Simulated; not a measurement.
**How an unstable Mo3Pb structure lowers its energy**

Method: DFT PBE, scalar-relativistic, plane waves, PAW. All cells share a 420 eV cutoff and Γ-centred k meshes spaced at most 0.3 Å⁻¹ (0.19 for metals, 2π included).

The start was the Cu3Au (L1_2) type (Pm-3m, No. 221), relaxed within its symmetry. A cell of 8 atoms (2 times the primitive one) was then disturbed at random, relaxed without symmetry and relaxed once more on a fine mesh. The k mesh leaves about 4 meV/atom of noise in metals. Spin–orbit coupling is left out.

Before:

Space group Pm-3m (No. 221). a = 4.118 Å, b = 4.118 Å, c = 4.118 Å, α = 90.00°, β = 90.00°, γ = 90.00°
```
atom site symmetry x y z
  Mo    3c    4/mm.m  0.0000  0.5000  0.5000
  Pb    1a m-3m  0.0000  0.0000  0.0000
```

After:

```
Mo Pb
1.0
     4.17007    0.00000    0.00000
     0.00000    4.17007    0.00000
     0.00000    0.00000    4.10675
Mo Pb
3 1
Direct
  0.50000 0.50000 0.06985
  0.50000 0.00000 0.47830
  0.00000 0.50000 0.47830
  0.00000 0.00000 0.97279
```

**Question.** Is this a distortion of the same structure or a reconstruction, and what lowers the energy?

**Answer.** A distortion: the Mo–Pb network is kept, and Pm-3m (No. 221) becomes P4mm (No. 99). Every pair keeps its number of contacts, so the gain comes from tilts, shifts or shear.

**Question.** What does it gain?

**Answer.** 26 meV/atom, with the volume going from 17.46 to 17.85 Å³/atom. Against the elements the energy goes from 0.67 to 0.64 eV/atom, so the compound stays hypothetical.

Cost: 4 runs of about 8.5 core-minutes in all, on Intel Xeon 6975P-C (Granite Rapids) (shared hosts).